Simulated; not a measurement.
One element of this relaxed crystal is hidden as X:

```
cell (Å)
  2.959 0.000 0.000
  0.000 2.959 0.000
  0.000 0.000 2.959
  Si 0.5000 0.5000 0.5000
  X 0.0000 0.0000 0.0000
```

All-electron LAPW under PBE, scalar-relativistic and without spin polarisation, finds it within 0.04 GPa of zero pressure, with a formation energy of -0.33 eV/atom from the elements, no gap. The structure needn't be the ground state.

Task: Which element is X?

Result: Os, which makes the crystal SiOs. Neighbours weren't tried against these numbers.

Of two timed runs behind this (inputs of 2 atoms), the shorter took 7.3 s of wall time and the longer 69 s, on one thread of Arm Neoverse N1. The hosts were shared, so the times are rough. The program was a development build.
